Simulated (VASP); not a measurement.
# C: phonon dispersion from a supercell

C, Fd-3m (no. 227), 2 atoms in the cell. R2SCAN, phonon dispersion from a supercell; PAW potentials C (PBE set).

Geometry: relaxed with this functional; Supercell: 3 × 3 × 3.

## Input

INCAR.step1:
```
PREC     = Accurate       # precision mode
ENCUT    = 640            # plane-wave cutoff, eV
EDIFF    = 1E-8           # SCF threshold, eV
ISMEAR   = 0              # smearing method
SIGMA    = 0.02           # smearing width, eV
LREAL    = False          # projectors in reciprocal space
LASPH    = True           # aspherical terms in the spheres
ALGO     = Normal         # electronic algorithm
NELM     = 120            # most SCF steps
LWAVE    = False          # write WAVECAR
LCHARG   = False          # write CHGCAR
METAGGA  = R2SCAN         # meta-GGA
LMIXTAU  = True         
LPHON_DISPERSION= True         
PHON_NWRITE= -2           
KPAR     = 2            
IBRION   = 6              # ionic algorithm
NFREE    = 2            
POTIM    = 0.015          # step
NSW      = 1              # ionic steps
ISIF     = 2              # what is computed and relaxed
```

INCAR.step2, as INCAR.step1 but for:
```
+ CHECKPOINT_FD = CONTINUE
+ PHON_DOS = 2
```

KPOINTS:
```
Automatic mesh
0
Gamma
  5 5 5
  0 0 0
```

QPOINTS.step1:
```
path GXWKGLUWLK,UX
8
line-mode
reciprocal
 0.0000000000  0.0000000000  0.0000000000  G
 0.5000000000  0.0000000000  0.5000000000  X

 0.5000000000  0.0000000000  0.5000000000  X
 0.5000000000  0.2500000000  0.7500000000  W

 0.5000000000  0.2500000000  0.7500000000  W
 0.3750000000  0.3750000000  0.7500000000  K

 0.3750000000  0.3750000000  0.7500000000  K
 0.0000000000  0.0000000000  0.0000000000  G

 0.0000000000  0.0000000000  0.0000000000  G
 0.5000000000  0.5000000000  0.5000000000  L

 0.5000000000  0.5000000000  0.5000000000  L
 0.6250000000  0.2500000000  0.6250000000  U

 0.6250000000  0.2500000000  0.6250000000  U
 0.5000000000  0.2500000000  0.7500000000  W

 0.5000000000  0.2500000000  0.7500000000  W
 0.5000000000  0.5000000000  0.5000000000  L

 0.5000000000  0.5000000000  0.5000000000  L
 0.3750000000  0.3750000000  0.7500000000  K

 0.6250000000  0.2500000000  0.6250000000  U
 0.5000000000  0.0000000000  0.5000000000  X
```

QPOINTS.step2:
```
q mesh
0
Gamma
  18 18 18
  0 0 0
```

POSCAR:
```
C
 1.0000000000000000
     0.0000000000000000    5.3412028572967518    5.3412028572967518
     5.3412028572967518    0.0000000000000000    5.3412028572967518
     5.3412028572967518    5.3412028572967518    0.0000000000000000
 C
  54
Direct
  0.2500000000000000  0.2500000000000000  0.2500000000000000
  0.2500000000000000  0.2500000000000000  0.5833333333333334
  0.2499999999999999  0.2499999999999999  0.9166666666666669
  0.2500000000000000  0.5833333333333334  0.2500000000000000
  0.2500000000000000  0.5833333333333334  0.5833333333333334
  0.2500000000000003  0.5833333333333336  0.9166666666666666
  0.2500000000000002  0.9166666666666666  0.2499999999999999
  0.2499999999999998  0.9166666666666666  0.5833333333333336
  0.2499999999999999  0.9166666666666663  0.9166666666666669
  0.5833333333333334  0.2500000000000000  0.2500000000000000
  0.5833333333333334  0.2500000000000000  0.5833333333333334
  0.5833333333333336  0.2500000000000003  0.9166666666666666
  0.5833333333333334  0.5833333333333334  0.2500000000000000
  0.5833333333333334  0.5833333333333334  0.5833333333333334
  0.5833333333333333  0.5833333333333333  0.9166666666666670
  0.5833333333333336  0.9166666666666670  0.2499999999999999
  0.5833333333333336  0.9166666666666670  0.5833333333333333
  0.5833333333333336  0.9166666666666666  0.9166666666666666
  0.9166666666666666  0.2500000000000001  0.2499999999999999
  0.9166666666666666  0.2499999999999997  0.5833333333333337
  0.9166666666666663  0.2499999999999999  0.9166666666666670
  0.9166666666666670  0.5833333333333336  0.2499999999999999
  0.9166666666666670  0.5833333333333336  0.5833333333333333
  0.9166666666666666  0.5833333333333336  0.9166666666666666
  0.9166666666666666  0.9166666666666666  0.2500000000000001
  0.9166666666666666  0.9166666666666666  0.5833333333333336
  0.9166666666666666  0.9166666666666666  0.9166666666666666
  0.1666666666666667  0.1666666666666667  0.1666666666666667
  0.1666666666666667  0.1666666666666667  0.5000000000000000
  0.1666666666666667  0.1666666666666667  0.8333333333333334
  0.1666666666666666  0.4999999999999999  0.1666666666666667
  0.1666666666666668  0.4999999999999999  0.4999999999999999
  0.1666666666666667  0.5000000000000000  0.8333333333333334
  0.1666666666666667  0.8333333333333334  0.1666666666666667
  0.1666666666666667  0.8333333333333334  0.5000000000000000
  0.1666666666666667  0.8333333333333334  0.8333333333333334
  0.4999999999999999  0.1666666666666666  0.1666666666666667
  0.4999999999999999  0.1666666666666668  0.4999999999999999
  0.5000000000000000  0.1666666666666667  0.8333333333333334
  0.4999999999999999  0.4999999999999999  0.1666666666666667
  0.4999999999999999  0.4999999999999999  0.4999999999999999
  0.4999999999999997  0.4999999999999997  0.8333333333333336
  0.4999999999999999  0.8333333333333334  0.1666666666666667
  0.4999999999999999  0.8333333333333336  0.4999999999999999
  0.4999999999999994  0.8333333333333327  0.8333333333333339
  0.8333333333333334  0.1666666666666667  0.1666666666666667
  0.8333333333333334  0.1666666666666667  0.5000000000000000
  0.8333333333333334  0.1666666666666667  0.8333333333333334
  0.8333333333333334  0.4999999999999999  0.1666666666666667
  0.8333333333333336  0.4999999999999999  0.4999999999999999
  0.8333333333333327  0.4999999999999994  0.8333333333333339
  0.8333333333333334  0.8333333333333334  0.1666666666666667
  0.8333333333333334  0.8333333333333334  0.5000000000000000
  0.8333333333333334  0.8333333333333334  0.8333333333333334
```

Commands (each step's output is kept before the next begins):
```
cat potpaw_PBE.64/C/POTCAR > POTCAR
cp INCAR.step1 INCAR
cp QPOINTS.step1 QPOINTS
mpirun -np 8 vasp_std > vasp.out
cp INCAR.step2 INCAR
cp QPOINTS.step2 QPOINTS
mpirun -np 8 vasp_std > vasp.out
```

## Result

- Vibrational free energy at 300 K (eV/atom): 0.1819
- Highest frequency (cm⁻¹): 1348
- Zero-point energy (eV/atom): 0.1838
- Vibrational entropy at 300 K (k_B/atom): 0.285

Frequencies at the special points (cm⁻¹):

| point | branches |
|---|---|
| X | 815, 815, 1058, 1058, 1222, 1222 |
| U | 772, 993, 1009, 1083, 1094, 1254 |
| K | 772, 993, 1009, 1083, 1094, 1254 |
| L | 570, 570, 1042, 1216, 1216, 1300 |
| W | 906, 906, 1031, 1031, 1181, 1181 |

Harmonic vibrations by temperature:

| K | free energy (meV/atom) | entropy (k_B/atom) | C_V (k_B/atom) |
|---|---|---|---|
| 0 | 183.8 | 0.000 | 0.000 |
| 50 | 183.8 | 0.001 | 0.003 |
| 100 | 183.8 | 0.009 | 0.030 |
| 200 | 183.5 | 0.089 | 0.278 |
| 300 | 181.9 | 0.285 | 0.735 |
| 400 | 178.3 | 0.563 | 1.212 |
| 600 | 163.2 | 1.199 | 1.909 |
| 800 | 137.2 | 1.807 | 2.299 |
| 1000 | 101.3 | 2.346 | 2.520 |

Limits: the cell was relaxed beforehand at a higher cutoff and on a dense mesh; whether these settings would do for relaxing it wasn't tried; k meshes are divided by the supercell and rounded up, and q points that don't fit into a supercell are interpolated.

VASP 6.6.1 took 3640 s on 8 cores (Intel Xeon Platinum 8488C (Sapphire Rapids)), a shared host.
